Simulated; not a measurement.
A plane-wave DFT run (scalar-relativistic PAW potentials unless the input names others): input and command.

```yaml
crystal:
  lattice:
    - [3.5199848696, 0.0, 0.0]
    - [0.0, 3.5199848696, 0.0]
    - [0.0, 0.0, 28.0]
  atoms:
    - { symbol: La, position: [0.0, 0.0, 0.4999933842] }
    - { symbol: "N", position: [0.5, 0.5, 0.5000066158] }
  periodic: [true, true, false]
basis:
  ecutwfc: 420
kpoints:
  mp_grid: { grid: [1, 1, 1] }
hamiltonian:
  xc: pbe
  dispersion: d3bj
scf:
  occupations: { method: gaussian, width: 0.1 }
  max_iter: 75
output:
  forces: true
  eigenvalues: true
  stress: true
```

```bash
dft run input.yaml --threads 2 --pin off --max-ram 5632MiB --backend cpu --events-out ev --progress --plain --runs-dir out
```

Abridged log:
```
Warning: the atoms were moved onto the symmetric positions of the space group found under crystal.symmetry.tolerance 1.0e-5 (fractional; ...
Pseudopotentials: kind: paw
Pseudopotential: La, paw, valence charge 11, recommended cutoff 420 eV (normal)
Pseudopotential: N, paw, valence charge 5, recommended cutoff 420 eV (normal)
Functional definition: PBE
Crystal: 2 atoms, lattice volume = 346.928 Å³
Basis set: ecut = 420 eV, 6777 PW (Γ), exchange–correlation on 48×48×384 points (8 copies of the dense FFT grid, shifted against one another)
Bands: 12, of which v1, the nominal top of the filled ones, is band 8 counted from 1 (7 counted from 0)
Symmetry: 16 space group operations
Space group: P4/mmm (ITA 123), of the structure as read, at distance tolerance 7.0e-5 Å
k-points: 1
Initial density: superposition of atomic densities (neutral atoms: chi_scale 0, normalization atom), corrected by the library's trained network
Initial wavefunctions: pseudopotential atomic-orbital guess
Functional: x = pbe(κ = 0.804, μ = 0.21951497), c = pbe(β = 0.06672455)
SCF iter   1: F=—  HF=-6630.336662 eV  |F-HF|=—  |Δ(HF+E_count)|=         —  Δρ=2.09e-2  dr2=1.31e0  ethr=1.77e-3  ⟨swp⟩=7.0  Hψ=86  notcnv=0
SCF iter   2: F=—  HF=-6631.234211 eV  |F-HF|=—  |Δ(HF+E_count)|=   8.98e-1  Δρ=4.97e-2  dr2=2.74e1  ethr=1.77e-3  ⟨swp⟩=4.0  Hψ=34  notcnv=0  recentre
SCF iter   3: F=—  HF=-6630.152601 eV  |F-HF|=—  |Δ(HF+E_count)|=    1.08e0  Δρ=1.63e-2  dr2=8.92e-1  ethr=1.77e-3  ⟨swp⟩=5.0  Hψ=34  notcnv=0
SCF iter   4: F=—  HF=-6630.039476 eV  |F-HF|=—  |Δ(HF+E_count)|=   1.13e-1  Δρ=1.12e-2  dr2=4.90e-1  ethr=1.77e-3  ⟨swp⟩=6.0  Hψ=30  notcnv=0
SCF iter   5: F=—  HF=-6630.035419 eV  |F-HF|=—  |Δ(HF+E_count)|=   4.06e-3  Δρ=6.09e-3  dr2=3.19e-1  ethr=1.77e-3  ⟨swp⟩=3.0  Hψ=35  notcnv=0
SCF iter   6: F=—  HF=-6630.016135 eV  |F-HF|=—  |Δ(HF+E_count)|=   1.93e-2  Δρ=2.96e-3  dr2=8.57e-2  ethr=1.77e-3  ⟨swp⟩=5.0  Hψ=24  notcnv=0
SCF iter   7: F=—  HF=-6630.004491 eV  |F-HF|=—  |Δ(HF+E_count)|=   1.16e-2  Δρ=2.16e-3  dr2=3.86e-2  ethr=5.36e-4  ⟨swp⟩=2.0  Hψ=22  notcnv=0
SCF iter   8: F=—  HF=-6630.001860 eV  |F-HF|=—  |Δ(HF+E_count)|=   2.63e-3  Δρ=4.30e-4  dr2=1.62e-3  ethr=2.41e-4  ⟨swp⟩=2.0  Hψ=14  notcnv=0
SCF iter   9: F=—  HF=-6630.002094 eV  |F-HF|=—  |Δ(HF+E_count)|=   2.34e-4  Δρ=3.28e-4  dr2=6.29e-4  ethr=1.01e-5  ⟨swp⟩=2.0  Hψ=20  notcnv=0
SCF iter  10: F=—  HF=-6630.002084 eV  |F-HF|=—  |Δ(HF+E_count)|=   9.76e-6  Δρ=2.09e-4  dr2=1.51e-4  ethr=3.93e-6  ⟨swp⟩=3.0  Hψ=19  notcnv=0
SCF iter  11: F=—  HF=-6630.002081 eV  |F-HF|=—  |Δ(HF+E_count)|=   2.65e-6  Δρ=1.57e-4  dr2=1.07e-4  ethr=9.45e-7  ⟨swp⟩=2.0  Hψ=15  notcnv=0
SCF iter  12: F=—  HF=-6630.002070 eV  |F-HF|=—  |Δ(HF+E_count)|=   1.11e-5  Δρ=1.33e-4  dr2=9.61e-5  ethr=6.67e-7  ⟨swp⟩=2.0  Hψ=20  notcnv=0
SCF iter  13: F=—  HF=-6630.002050 eV  |F-HF|=—  |Δ(HF+E_count)|=   2.01e-5  Δρ=3.41e-5  dr2=1.20e-5  ethr=6.01e-7  ⟨swp⟩=3.0  Hψ=20  notcnv=0
SCF iter  14: F=—  HF=-6630.002050 eV  |F-HF|=—  |Δ(HF+E_count)|=   7.24e-9  Δρ=2.21e-5  dr2=3.95e-6  ethr=7.48e-8  ⟨swp⟩=2.0  Hψ=21  notcnv=0
SCF iter  15: F=—  HF=-6630.002050 eV  |F-HF|=—  |Δ(HF+E_count)|=   2.04e-7  Δρ=8.09e-6  dr2=2.72e-7  ethr=2.47e-8  ⟨swp⟩=2.0  Hψ=17  notcnv=0
SCF iter  16: F=-6630.002050 eV  HF=-6630.002050 eV  |F-HF|=3.47e-9  |Δ(HF+E_count)|=   3.89e-9  Δρ=4.41e-7  dr2=7.27e-10  ethr=6.25e-10  ⟨swp⟩=13.0  Hψ=111  notcnv=0
SCF 1 converged in 16 iterations: F = -6630.002050 eV  dr2 = 7.27e-10
SCF converged after 16 iterations
Free energy (F): -6630.002050 eV
Harris-Foulkes:  -6630.002050 eV  (|F-HF|=3.47e-9)
Internal energy: -6629.971099 eV  (E = F + TS)
E sigma→0 (E₀):  -6629.986575 eV
Entropy (-TS):   -0.030951 eV (-15.475 meV/atom)
Fermi energy:    -3.455668 eV
  E_disp       = -0.221893  (pairwise vdW)
--- Forces (eV/Å), atoms counted from 1 ---
  atom   1  La     0.00000000     0.00000000     0.00000000
  atom   2  N      0.00000000     0.00000000     0.00000000
--- 2D stress c σ (N/m, compression-positive) ---
       11.097332       0.000000       0.000000
        0.000000      11.097332       0.000000
        0.000000       0.000000       0.000000
  P = ½ c Tr σ = 11.0973 N/m
```

**Question.** Find the fault.

**Answer.** The fault is one k-point for a small cell (kpoints.mp_grid.grid: [12, 12, 1] → [1, 1, 1], the first being the usual value). The run converged all the same, with an energy at zero smearing 2776 meV/atom above the reference's, largest force 0.000 eV/Å, gap on the mesh 0.26 eV, so convergence alone doesn't show that an input is right. A reference run of the same geometry without this change converged with largest force 0.000 eV/Å, no gap on the mesh.

A gap that opens or closes with the mesh shows a band crossing that one of the meshes misses.

Spin-orbit coupling is left out, which matters for the bands of heavy elements. The sheet is a generated trial structure of the square type, which may not exist.

It took 1.2 s on 2 threads of Arm Neoverse V1, on a shared host, peak memory 0.38 GiB.
